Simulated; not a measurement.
Trial structures of Li2B3: starts and ends

Computed with an electronic-structure code, DFT PBE, scalar-relativistic, plane waves, PAW. All cells share a 420 eV cutoff and Γ-centred k meshes spaced about 0.3 Å⁻¹ or finer (0.25 for metals, 2π included). No spin polarisation in the final relaxations.

Each guess was relaxed in cell and atoms at zero pressure, within the symmetry of its start. All energies are static (0 K, no zero-point motion). Coordination counts B atoms around Li (those within 1.25 times the shortest such distance or 1.15 times the sum of covalent radii; a plus sign parts nearer from farther groups; a slash parts the counts of unlike sites).

| guess | made from | start group | V start (Å³/atom) | end group | V end (Å³/atom) | coordination at the end | gap on mesh (eV) | E over the lowest end (meV/atom) |
| --- | --- | --- | --- | --- | --- | --- | --- | --- |
| 1 | Rb2As3 type | Fmmm | 10.4 | Fmmm | 8.0 | Li 8/10 | 0 | 171 |
| 2 | random cell | P6/mmm | 10.0 | P6/mmm | 13.3 | Li 6 | 0 | 189 |
| 3 | Ga2O3 type | C2/m | 7.5 | C2/m | 10.8 | Li 6/6+2 | 0 | 0 |
| 4 | La2Co3 type | Cmce | 9.8 | Cmce | 8.1 | Li 9 | 0 | 78 |
| 5 | Cr2B3 type | Cmcm | 8.0 | Cmcm | 9.9 | Li 2+5/12 | 0 | 73 |
| 6 | random cell | R3m | 10.0 | ? | ? | ? | ? | ? |

Guess 6 as it starts:

```cif
data_structure
_symmetry_space_group_name_H-M 'R3m:H'
_symmetry_Int_Tables_number 160
_cell_length_a 3.8412
_cell_length_b 3.8412
_cell_length_c 11.7895
_cell_angle_alpha 90.000
_cell_angle_beta 90.000
_cell_angle_gamma 120.000
_cell_volume 150.64
loop_
_atom_site_label
_atom_site_type_symbol
_atom_site_symmetry_multiplicity
_atom_site_Wyckoff_symbol
_atom_site_fract_x
_atom_site_fract_y
_atom_site_fract_z
_atom_site_occupancy
Li1 Li 3 a 0.33333 0.66667 0.06266 1
Li2 Li 3 a 0.00000 0.00000 0.12950 1
B1 B 9 b 0.06554 0.53277 0.30615 1
```

Q: Fill in the missing row: what does this guess relax into, and where does it rank?

A: It ends in space group R-3m (No. 166), with a = 3.548 Å, c = 11.517 Å, 8.4 Å³/atom and no gap. It lies 169 meV/atom over the lowest end, above guess 4 and within the noise of guess 1. Counting B atoms around Li, this end has Li 6+3 and the lowest (guess 3) has Li 6/6+2. This end and the lowest (guess 3) both hold B–B nets.

```
Li B
1.0
     1.77420    1.02434    3.83907
    -1.77420    1.02434    3.83907
     0.00000   -2.04867    3.83907
Li B
2 3
Cartesian
  0.0000 0.0000 10.1908
  0.0000 0.0000 1.3264
  0.8871 -0.5122 3.8391
  0.0000 1.0243 3.8391
  -0.8871 -0.5122 3.8391
```

Formation energies are uncorrected and refer to the elements' standard structures at the same level.

Q: Is the lowest end bound against the elements?

A: Yes: its formation energy is −0.08 eV/atom. Whether it is stable depends on the other phases of the system, which aren't compared here.

For metals, differences of a few meV/atom aren't resolved. No dispersion correction is applied, so the spacing and binding between layers, chains or molecules are poorly described (P6/mmm), and this can change margins and order among such cells. A magnetic state wasn't ruled out in cells without spin, among them R-3m, P6/mmm. With atoms moved at random, C2/m and Cmce came back. Without a clear test, and held by symmetry: Cmcm, R-3m, Fmmm and P6/mmm. A lower structure may well exist outside this small set. Some candidate types were left out of the draw beforehand, so a known form may be missing.

Time and hardware: 12 of the runs behind this (inputs of 5 to 10 atoms; 1 unconverged or failed) lasted 5.4 s to 4.8 min of wall time each (median 48 s), on one thread of Arm Neoverse V1. Launch command: `dft run input.yaml --threads 1 --pin off --max-ram 2560MiB --backend cpu --events-out ev --progress --plain --runs-dir out`. The hosts were shared, and the program was a development build.
